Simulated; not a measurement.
# BiF3-type GdBr3

Computed with an electronic-structure code (plane waves, PAW, 420 eV cutoff): PBE, scalar-relativistic, collinear spin, Γ-centred 10×10×10 mesh, 0.05 eV Gaussian smearing; PAW files: the program's generated set soft_2.

```cif
data_structure
_symmetry_space_group_name_H-M 'Fm-3m'
_symmetry_Int_Tables_number 225
_cell_length_a 7.4573
_cell_length_b 7.4573
_cell_length_c 7.4573
_cell_angle_alpha 90.000
_cell_angle_beta 90.000
_cell_angle_gamma 90.000
_cell_volume 414.71
loop_
_atom_site_label
_atom_site_type_symbol
_atom_site_symmetry_multiplicity
_atom_site_Wyckoff_symbol
_atom_site_fract_x
_atom_site_fract_y
_atom_site_fract_z
_atom_site_occupancy
Gd1 Gd 4 a 0.00000 0.00000 0.00000 1
Br1 Br 4 b 0.50000 0.00000 0.00000 1
Br2 Br 8 c 0.25000 0.75000 0.75000 1
```

This is a trial structure; measured cells of the compound in the Crystallography Open Database are in space group C2/m.

Magnetic state: ferromagnetic, site spin moments Gd 6.86; Br 0.06 μB.

The cell above was scaled in volume, its shape and atoms being fixed by the lattice's symmetry. Energies are counted from the cell above.

Cell and atoms are those of this level's equilibrium.

The elastic tensor shows that this structure is mechanically unstable.

| V (Å³/atom) | ΔE (meV/atom) | P (GPa) | gap on the mesh (eV) | largest moment (μB) |
| --- | --- | --- | --- | --- |
| 24.49 | 12.2 | 3.0 | 0.51 | 6.87 |
| 24.88 | 6.1 | 2.0 | 0.48 | 6.87 |
| 25.40 | 1.4 | 0.9 | 0.44 | 6.86 |
| 25.92 | 0.0 | -0.1 | 0.41 | 6.86 |
| 26.44 | 1.7 | -1.0 | 0.38 | 6.85 |
| 26.96 | 6.1 | -1.7 | 0.35 | 6.85 |
| 27.73 | ? | ? | ? | ? |
| 28.51 | 32.6 | -3.6 | 0.27 | 6.83 |

Q: Fill in the withheld row.

A: ΔE (meV/atom): 17.1, P (GPa): -2.8, gap on the mesh (eV): 0.31, largest moment (μB): 6.84.

Q: What do the points give for the equilibrium volume, the bulk modulus and its pressure derivative (third-order Birch–Murnaghan)?

A: V0 = 25.88 Å³/atom, B0 = 47 GPa, B0′ = 4.8.

B0·V0 = 47.2 GPa × 25.88 Å³ = 7.63 eV/atom sets the scale: near the minimum ΔE ≈ ½ B0 V0 x², with x = V/V0 − 1, and a pressure of 0.5 GPa squeezes the volume by about 1 %. At the ends of the curve: x = −5.4 % predicts 11.0 meV/atom and the run gives 12.2; x = +10.2 % predicts 39.3 meV/atom and the run gives 32.6. The lopsidedness is anharmonic: atoms resist being pushed together more than being pulled apart.

Semilocal functionals without a U place occupied f levels too high and empty ones too low, so gaps that touch them come out too small. For elements this heavy, spin–orbit coupling would shift levels and gaps; it isn't included here. The run wasn't fully tested for a lower electronic state. Site moments are of spin, integrated over atomic spheres. The moments were started parallel, and the real magnetic order may be another.

Cost: 8 of the runs behind this (inputs of 4 atoms) took 15 to 44 s of wall time each (median 17 s), on 2 threads of Arm Neoverse V1. Launch command: `dft run input.yaml --threads 2 --pin off --max-ram 2662MiB --backend cpu --events-out ev --progress --plain --runs-dir out`. The hosts were shared, so the times are rough. The program was a development build.
